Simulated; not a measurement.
Two states of LiVO2

```xyz
4
Lattice="4.9182 0.0000 0.0000 -0.9521 5.1754 0.0000 0.0000 0.0000 10.7116" Properties=species:S:1:pos:R:3 pbc="T T T"
V     2.7449    2.3671    0.5339
O    -0.4830    3.5765    0.7899
O     1.3582    1.3172    0.0582
Li    1.1582    4.9340    1.2879
```

Single point with r2SCAN, with U_eff = 4.29 eV on V d (all-electron-ortho-atomic projectors). Cutoff 500 eV, PAW datasets, 4×4×1 Γ-centred k mesh, cold filling (width 0.0241 eV).

State A: no moments (no spin polarisation). State B: V1 up, O2 down, O3 down (collinear spin).

Problem. Compare the two self-consistent states.

Solution. State B is lower by 409.5 meV an atom at zero smearing.

| state | free energy (meV/atom) | largest moment in a small sphere (μB) | net moment (μB/cell) | gap on mesh (eV) | pressure (GPa) | largest force (eV/Å) |
| --- | --- | --- | --- | --- | --- | --- |
| A | 409.5 | 0.00 | 0.00 | 0.75 | -4.3 | 4.73 |
| B | 0.0 | 1.78 | 2.00 | 0.66 | -2.5 | 2.14 |

Origin: a slab in vacuum, so it need not be a known compound. Caveats: the exchange-correlation potential is rough where the density is thin; atoms or cell far from equilibrium; stress is the mean over slab and vacuum.

Run times: of two timed runs behind this (inputs of 4 atoms), the shorter took 49 s of wall time and the longer 68 s, on one thread (processor not recorded). The program was a development build.
